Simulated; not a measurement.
Theory: DFT PBE, scalar-relativistic, plane waves, PAW. Settings: cutoff 420 eV, Γ-centred meshes spaced at most about 0.3 Å⁻¹, and about 0.25 Å⁻¹ or finer for metals (2π included), Gaussian smearing. No spin polarisation in the final relaxations.

Temperature and zero-point effects are left out.

Compare these two cells of NbTeS₄, each relaxed at this level.

A.

```yaml
crystal:
  lattice:
    - [-3.01975, 3.01975, 3.10891]
    - [3.01975, -3.01975, 3.10891]
    - [3.01975, 3.01975, -3.10891]
  atoms:
    - { symbol: Nb, position: [0.50000, 0.50000, 0.00000] }
    - { symbol: Te, position: [0.00000, 0.00000, 0.00000] }
    - { symbol: S, position: [0.92018, 0.42018, 0.84036] }
    - { symbol: S, position: [0.57982, 0.07982, 0.15964] }
    - { symbol: S, position: [0.07982, 0.92018, 0.50000] }
    - { symbol: S, position: [0.42018, 0.57982, 0.50000] }
```

B.

```yaml
crystal:
  lattice:
    - [4.31133, -4.36279, 0.00000]
    - [4.31133, 4.36279, 0.00000]
    - [0.00000, 0.00000, 3.76064]
  atoms:
    - { symbol: Nb, position: [0.50000, 0.50000, 0.50000] }
    - { symbol: Te, position: [0.00000, 0.00000, 0.00000] }
    - { symbol: S, position: [0.21448, 0.21448, 0.50000] }
    - { symbol: S, position: [0.78552, 0.78552, 0.50000] }
    - { symbol: S, position: [0.68417, 0.31583, 0.00000] }
    - { symbol: S, position: [0.31583, 0.68417, 0.00000] }
```

Question: Which form is favoured at zero pressure, and by what margin per atom?

Answer: B is lower, by 0.39 eV/atom. A has space group I422 (No. 97), 18.9 Å³/atom and no gap on its mesh; B has space group Cmmm (No. 65), 23.6 Å³/atom and no gap. Counting S or Te atoms around Nb (for each partner element, those within 1.25 times its shortest distance or 1.15 times the sum of covalent radii, where it is the nearest in units of that sum or under 1.3), A has Nb 10 and B has Nb 6. The lower one is the more open, so pressure narrows the difference. In A, Nb has 8 S at 2.73 Å and 2 Te at 3.11 Å; around Te lie 8 S at 2.73 Å and 2 Nb at 3.11 Å; S is surrounded by 2 Te at 2.73 Å, 2 Nb at 2.73 Å, 1 S at 2.91 Å, 4 S at 3.17 Å and 2 S at 3.39 Å. In B, Nb is surrounded by 6 S at 2.46–2.47 Å; Te has 6 S at 2.64–2.76 Å; around S on a site of symmetry 2mm lie 1 Nb at 2.46 Å and 2 Te at 2.64 Å; 1 more site not described. Both come from invented guesses. A third cell relaxed alike, in P-6m2, lies 29 meV/atom below the lower of the two.

Spin–orbit coupling, which can matter for Te, is left out. In I422, Cmmm an odd number of electrons in the primitive cell allows no gap without spin; a larger cell or a magnetic state could open one. A magnetic state wasn't ruled out in cells without spin, among them I422, Cmmm. Cells relaxed within their symmetry can be saddle points.

Cost: 3 of the runs behind this (PBE cell relaxation; inputs of 6 atoms) took 2.3 to 3.8 min of wall time each, on one thread of Arm Neoverse V1. Launch command: `dft run input.yaml --threads 1 --pin off --max-ram 2560MiB --backend cpu --events-out ev --progress --plain --runs-dir out`. The hosts were shared, and the program was a development build.
